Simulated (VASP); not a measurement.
# GaAs (distorted rocksalt): one r²SCAN single-point calculation in two programs

```
Ga As
1.0
    -0.01950    2.62300    2.76640
     2.70890   -0.02070    2.76760
     2.70330    2.61850   -0.01510
Ga As
1 1
Direct
  0.00270 0.98740 0.01200
  0.50350 0.49980 0.49390
```

Datasets and cutoffs are each program's own. VASP's cell holds 18 valence electrons and the unnamed code's 28. The unnamed code's stress includes a Pulay correction; VASP's doesn't.

Cutoffs: 520 eV in VASP, 500 eV in the unnamed code. k meshes: 6×6×6 and 6×6×6.

|  | VASP | unnamed code |
| --- | --- | --- |
| gap between bands v and c on the k mesh | -3.22 eV (bands overlap: a metal) | -3.22 eV (bands overlap: a metal) |
| least direct gap on the k mesh | 0.10 eV | 0.10 eV |
| pressure | -3.2 GPa | -3.3 GPa |
| largest force | 0.13 eV/Å | 0.13 eV/Å |

Forces (eV/Å), VASP:

```
atom      Fx      Fy      Fz
  Ga  -0.005  -0.130  -0.027
  As   0.005   0.130   0.027
```

unnamed code:

```tsv
atom	Fx	Fy	Fz
Ga	0.000	-0.129	-0.030
As	0.000	0.128	0.030
```
